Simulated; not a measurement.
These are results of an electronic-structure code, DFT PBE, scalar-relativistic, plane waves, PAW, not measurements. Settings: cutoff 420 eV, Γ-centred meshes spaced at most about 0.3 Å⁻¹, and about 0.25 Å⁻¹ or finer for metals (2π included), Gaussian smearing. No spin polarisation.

Each guess is relaxed in cell and atoms at zero pressure, on a coarse mesh first where it starts far from rest and then on a converged one. The steps can't lower the symmetry of the start, but it can rise. Energies are static (0 K, no zero-point motion).

Two unrelaxed guesses for Zr₃ZnN₂:

A.

```
Zr Zn N
1.0
     2.54666   -4.27688    0.00000
     2.54666    4.27688    0.00000
     0.00000    0.00000    3.95157
Zr Zn N
3 1 2
Direct
  0.66109 0.33891 0.00000
  0.33891 0.66109 0.00000
  0.50000 0.50000 0.50000
  0.00000 0.00000 0.00000
  0.50000 0.00000 0.50000
  0.00000 0.50000 0.50000
```

B.

```
Zr Zn N
1.0
     5.01506    0.00000    0.00000
    -2.50753    4.34317    0.00000
     0.00000    0.00000    4.19646
Zr Zn N
3 1 2
Direct
  0.50000 0.50000 0.50000
  0.50000 0.00000 0.50000
  0.00000 0.50000 0.50000
  0.00000 0.00000 0.00000
  0.66667 0.33333 0.00000
  0.33333 0.66667 0.00000
```

**Question.** Do they relax into the same structure? If not, which is lower?

**Answer.** No. B ends lower, by 191 meV/atom. A: Cmmm at 14.3 Å³/atom → Cmmm at 18.1 Å³/atom; B: P6/mmm at 15.2 Å³/atom → P6/mmm at 15.6 Å³/atom. Counting N atoms around Zn and Zr (those within 1.25 times the shortest such distance or 1.15 times the sum of covalent radii, 1.27 where that leaves under three; the shortest distance is added where it exceeds 1.18 times the sum of covalent radii; a slash parts the counts of unlike sites), the end of A has Zr 4/4 from 3.4 Å, Zn 8 from 3.7 Å and the end of B has Zr 4, Zn 6 from 3.4 Å. End of A. Conventional cell: a = 5.708 Å, b = 12.327 Å, c = 3.078 Å. Zr on a site of symmetry m2m is surrounded by 4 N at 2.15 Å, 1 Zn at 2.61 Å and 4 Zr at 3.01–3.08 Å; Zn is surrounded by 2 Zr at 2.61 Å, 2 Zn at 3.08 Å and 4 Zr at 3.24 Å; N is surrounded by 4 Zr at 2.15 Å, 2 N at 2.85 Å, 2 N at 3.08 Å and 2 Zr at 3.40 Å; 1 more site not described. End of B. Conventional cell: a = 5.967 Å, c = 3.040 Å. Around Zr lie 4 N at 2.30 Å, 6 Zr at 2.98–3.04 Å and 4 Zn at 3.35 Å; around Zn lie 2 Zn at 3.04 Å, 12 Zr at 3.35 Å and 6 N at 3.44 Å; around N lie 6 Zr at 2.30 Å, 2 N at 3.04 Å, 3 N at 3.44 Å and 3 Zn at 3.44 Å.

Ends held by symmetry can be saddle points. Neither end is the lowest form computed: that has space group P6/mmm (No. 191) and lies 44 meV/atom below the better end. Some structure types and database cells were kept out of the candidates from the start, so a known form may be missing.
